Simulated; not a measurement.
## TeAu3: from a trial structure to a relaxed crystal

Computed with an electronic-structure code, DFT PBE, scalar-relativistic, plane waves, PAW. Cutoff 420 eV, Γ-centred k mesh, Gaussian smearing, no spin polarisation in the final step.

TeAu3 was placed on the Cu3Au (L1_2) structure type (Pm-3m, No. 221), with Te in place of Au, Au in place of Cu, at a guessed volume.

```xyz
4
Lattice="4.4165 0.0000 0.0000 0.0000 4.4165 0.0000 0.0000 0.0000 4.4165" Properties=species:S:1:pos:R:3 pbc="T T T"
Te    0.0000    0.0000    0.0000
Au    0.0000    2.2082    2.2082
Au    2.2082    0.0000    2.2082
Au    2.2082    2.2082    0.0000
```

Cell and atoms relax at zero pressure; the relaxation can't lower the symmetry of the start. After a coarse first stage the cell is made exact in the group found at 0.06 Å.

The zero of energy is the elements' standard structures at the same level; no fitted shifts are applied.

(1) What does it relax into?

(2) What are its volume, energy, density and gap?

## Answers

(1) It keeps Pm-3m (No. 221). The result has the Cu3Au (L1_2) structure. Conventional cell: a = 4.325 Å. Around Te lie 12 Au at 3.06 Å; Au is coordinated by 4 Te at 3.06 Å and 8 Au at 3.06 Å.

```
Te Au
1.0
     4.32486    0.00000    0.00000
     0.00000    4.32486    0.00000
     0.00000    0.00000    4.32486
Te Au
1 3
Direct
  0.00000 0.00000 0.00000
  0.00000 0.50000 0.50000
  0.50000 0.00000 0.50000
  0.50000 0.50000 0.00000
```

(2) The volume per atom is 20.22 Å³, the density is 14.75 g/cm³ and the energy over the elements is 0.15 eV/atom. The gap on the 12×12×12 mesh is 0 eV (a metal).

The final run used a 12×12×12 mesh on its 4-atom cell and 0.10 eV smearing. The k mesh leaves about 4 meV/atom of noise in metals. Spin–orbit coupling is left out. Symmetry constrained the relaxation, so the result can be a saddle point.

Cost: 3 runs of about 0.64 core-minutes in all, on Intel Xeon 6975P-C (Granite Rapids) (shared hosts).